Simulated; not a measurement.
Input and command of a calculation (plane waves; scalar-relativistic PAW potentials unless the input names others):

```yaml
crystal:
  lattice:
    - [3.0845849686, 0.0, 0.0]
    - [-1.5422924843, 2.6713289429, 0.0]
    - [0.0, 0.0, 34.0]
  atoms:
    - { symbol: Hf, position: [0.3333333333, 0.6666666667, 0.5398633298] }
    - { symbol: Hf, position: [0.6666666667, 0.3333333333, 0.4601366702] }
    - { symbol: "N", position: [0.0, 0.0, 0.5] }
    - { symbol: F, position: [0.0, 0.0, 0.5816401118] }
    - { symbol: F, position: [0.0, 0.0, 0.4183598882] }
  periodic: [true, true, false]
kpoints:
  mp_grid: { grid: [15, 15, 1] }
hamiltonian:
  xc: pbe
  dispersion: d3bj
scf:
  occupations: { method: tetrahedron_uncorrected }
output:
  forces: true
  eigenvalues: true
  stress: true
accuracy: low
```

```bash
dft run input.yaml --threads 2 --pin off --max-ram 6144MiB --backend cpu --events-out ev --progress --plain --runs-dir out
```

Abridged log:
```
Basis set: ecut = 420 eV, 5453 PW (Γ), exchange–correlation on 48×48×480 points (8 copies of the dense FFT grid, shifted against one another)
Bands: 43, of which v1, the nominal top of the filled ones, is band 36 counted from 1 (35 counted from 0)
Symmetry: 12 space group operations
k-points: 27 of 225
SCF iter   1: F=—  HF=-33450.324588 eV  |F-HF|=—  |Δ(HF+E_count)|=         —  Δρ=5.57e-3  dr2=2.01e-1  ethr=1.77e-3  ⟨swp⟩=12.0  Hψ=6830  notcnv=0
SCF iter   2: F=—  HF=-33450.300184 eV  |F-HF|=—  |Δ(HF+E_count)|=   2.44e-2  Δρ=2.73e-3  dr2=8.48e-2  ethr=2.83e-4  ⟨swp⟩=3.2  Hψ=2435  notcnv=0  defer=45
SCF iter   3: F=—  HF=-33450.287586 eV  |F-HF|=—  |Δ(HF+E_count)|=   1.26e-2  Δρ=2.38e-3  dr2=3.22e-2  ethr=1.19e-4  ⟨swp⟩=5.4  Hψ=2912  notcnv=0  defer=45
SCF iter   4: F=—  HF=-33450.280861 eV  |F-HF|=—  |Δ(HF+E_count)|=   6.72e-3  Δρ=1.10e-3  dr2=3.24e-3  ethr=4.54e-5  ⟨swp⟩=5.0  Hψ=2958  notcnv=0  defer=45
SCF iter   5: F=—  HF=-33450.280520 eV  |F-HF|=—  |Δ(HF+E_count)|=   3.41e-4  Δρ=2.89e-4  dr2=1.32e-4  ethr=4.56e-6  ⟨swp⟩=4.1  Hψ=3009  notcnv=0  defer=45
SCF iter   6: F=—  HF=-33450.280648 eV  |F-HF|=—  |Δ(HF+E_count)|=   1.28e-4  Δρ=1.19e-4  dr2=2.40e-5  ethr=1.86e-7  ⟨swp⟩=4.6  Hψ=2846  notcnv=0  defer=45
SCF iter   7: F=—  HF=-33450.280767 eV  |F-HF|=—  |Δ(HF+E_count)|=   1.19e-4  Δρ=4.82e-5  dr2=3.69e-6  ethr=3.38e-8  ⟨swp⟩=5.0  Hψ=2953  notcnv=0  defer=45
SCF iter   8: F=—  HF=-33450.280776 eV  |F-HF|=—  |Δ(HF+E_count)|=   9.39e-6  Δρ=1.26e-5  dr2=2.71e-7  ethr=5.20e-9  ⟨swp⟩=5.5  Hψ=2866  notcnv=0  defer=45
SCF iter   9: F=-33450.280777 eV  HF=-33450.280777 eV  |F-HF|=1.59e-8  |Δ(HF+E_count)|=   9.99e-7  Δρ=4.89e-6  dr2=4.11e-8  ethr=1.41e-10  ⟨swp⟩=15.8  Hψ=7667  notcnv=0
SCF 1 converged in 9 iterations: F = -33450.280777 eV  dr2 = 4.11e-8
SCF converged after 9 iterations
Free energy (F): -33450.280777 eV
Harris-Foulkes:  -33450.280777 eV  (|F-HF|=1.59e-8)
Internal energy: -33450.280777 eV  (E = F + TS)
E sigma→0 (E₀):  -33450.280777 eV
Fermi energy:    -3.980907 eV
  E_disp       = -0.943065  (pairwise vdW)
--- Forces (eV/Å), atoms counted from 1 ---
  atom   1  Hf     0.00000000     0.00000000    -0.02080152
  atom   2  Hf     0.00000000     0.00000000     0.02080152
  atom   3  N      0.00000000     0.00000000     0.00000000
  atom   4  F      0.00000000     0.00000000     0.00612246
  atom   5  F      0.00000000     0.00000000    -0.00612246
--- 2D stress c σ (N/m, compression-positive) ---
        0.001334       0.000000       0.000000
        0.000000       0.001334       0.000000
        0.000000       0.000000       0.000000
  P = ½ c Tr σ = 0.0013 N/m
  ° read free of the cell's end (the report's vacuum.weakly_bound_levels)
```

Apart from outputs, empty bands and the relaxation, which only the reference makes, the input differs from a reference run on usual settings in scf.occupations.width: 0.1 → not typed; scf.occupations.method: "gaussian" → "tetrahedron_uncorrected"; accuracy: not typed → "low"; basis.ecutwfc: 420 → not typed. The reference, at the same geometry, ended its own course with largest force 0.002 eV/Å, no gap on the mesh. This run converged in 9 SCF iterations with an energy at zero smearing 2.24 meV/atom above the reference's, largest force 0.021 eV/Å, no gap on the mesh. Its accuracy level is looser than usual, and the result moved.

Cost: one of the runs behind this (5 atoms in its input), took 6 s of wall time on 2 threads (processor not recorded). The program was a development build.
